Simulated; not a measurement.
Single points with r2SCAN, PAW, spin-restricted, at the geometries given.

Problem. Rank them by the largest force on an atom, smallest first.
A.
ZrGe5 (500 eV, 3×5×4 mesh on the cell that ran, as a rule the primitive one, fermi-dirac 0.1 eV)
```
CELL_PARAMETERS angstrom
5.80944 0.02897 -1.10764
0.14937 3.93378 0.21957
-0.26006 -0.74555 4.79036
ATOMIC_POSITIONS crystal
Zr 0.72280 0.77718 0.85304
Ge 0.01298 0.62271 0.45654
Ge 0.37336 0.26689 0.62423
Ge 0.41417 0.63152 0.20369
Ge 0.70483 0.17044 0.37935
Ge 0.16450 0.11728 0.99224
```
B.
AgBi (500 eV, 5×5×5 mesh on the cell that ran, as a rule the primitive one, fermi-dirac 0.1 eV)
```cif
data_structure
_symmetry_space_group_name_H-M 'P 1'
_symmetry_Int_Tables_number 1
_cell_length_a 4.3428
_cell_length_b 4.3884
_cell_length_c 4.3139
_cell_angle_alpha 61.565
_cell_angle_beta 60.273
_cell_angle_gamma 60.454
_cell_volume 59.12
loop_
_atom_site_label
_atom_site_type_symbol
_atom_site_fract_x
_atom_site_fract_y
_atom_site_fract_z
_atom_site_occupancy
Ag1 Ag 0.94192 0.94891 0.03975 1
Bi1 Bi 0.51628 0.51408 0.49967 1
```
C.
ZnAu (500 eV, 10×10×10 mesh on the cell that ran, as a rule the primitive one, fermi-dirac 0.0129 eV)
```
Au Zn
1.0
     3.20604    0.00000    0.00000
     0.00000    3.20604    0.00000
     0.00000    0.00000    3.20604
Au Zn
1 1
Direct
  0.00000 0.00000 0.00000
  0.50000 0.50000 0.50000
```

Solution. C (0.00 eV/Å), B (1.05 eV/Å), A (1.47 eV/Å).

Origins: AgBi, a known structure type with other elements, at an estimated volume; ZrGe5, a disordered cell; ZnAu, a known structure type with other elements, at an estimated volume. Caveats for one or more cells: the k mesh is coarse if the cell is a metal.

Cost: 3 timed runs behind this (inputs of 2 to 6 atoms) took 11 to 56 s of wall time each, on 1 to 2 threads (processor not recorded). The program was a development build.
